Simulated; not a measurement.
The elements of this relaxed trial crystal are hidden behind letters.

```
lattice vectors (Å)
   5.4904    0.0000    0.0000
   0.0000    5.4904    0.0000
   0.0000    0.0000    5.4904
fractional positions
X 0.5000 0.5000 0.0000
X 0.5000 0.0000 0.5000
X 0.0000 0.5000 0.5000
Z 0.5000 0.5000 0.5000
Q 0.0000 0.0000 0.0000
```

These are results of an electronic-structure code, DFT PBE, scalar-relativistic, plane waves, PAW, not measurements. Settings of the last relaxation (5-atom cell): 420 eV, 8×8×8 k points, Gaussian smearing of 0.10 eV, no spin polarisation.

```
Space group                              : Pm-3m (No. 221)
Conventional cell                        : a = 5.490 Å
Volume per atom                          : 33.10 Å³
Density                                  : 7.02 g/cm³
Formation energy                         : −0.14 eV/atom
Gap on the 8×8×8 mesh of the 5-atom cell : 0 eV (a metal)
```

Energies are uncorrected and count from the elements' standard states at the same level.

Task: X is a d-block element of period 6, Z is a p-block element of period 4 and Q is a p-block element of period 2. Which elements are they?

Result: X = Hg, Z = Se, Q = F, so the formula is Hg3SeF, here in the antiperovskite type. Density times volume gives a mean mass of 7.02 × 33.10/1.6605 = 139.9 u per atom, and this set has 139.9 u. Around Hg lie 2 Se at 2.75 Å, 4 F at 3.88 Å and 8 Hg at 3.88 Å; around Se lie 6 Hg at 2.75 Å; F has 12 Hg at 3.88 Å (long contacts). Other sets within the hints have nearly the same mass, so mass alone doesn't settle it; this one was computed.

Spin–orbit coupling, which can matter for Hg, is left out. An odd number of electrons in the primitive cell allows no gap without spin; a larger cell or a magnetic state could open one. The cell is a metal run without spin; a magnetic state may lie lower. Symmetry constrained the relaxation, so the result can be a saddle point.

Wall times with 5 atoms in the input, where recorded: PBE single point, 4.5 s; PBE cell relaxation (2 runs), 44 to 71 s each. They ran on one thread of Arm Neoverse V2. Launch command: `dft run input.yaml --threads 1 --pin off --max-ram 2048MiB --backend cpu --events-out ev --progress --plain --runs-dir out`. The times give a sense of scale, and aren't a controlled comparison. The hosts were shared, so the times are rough. The program was a development build.
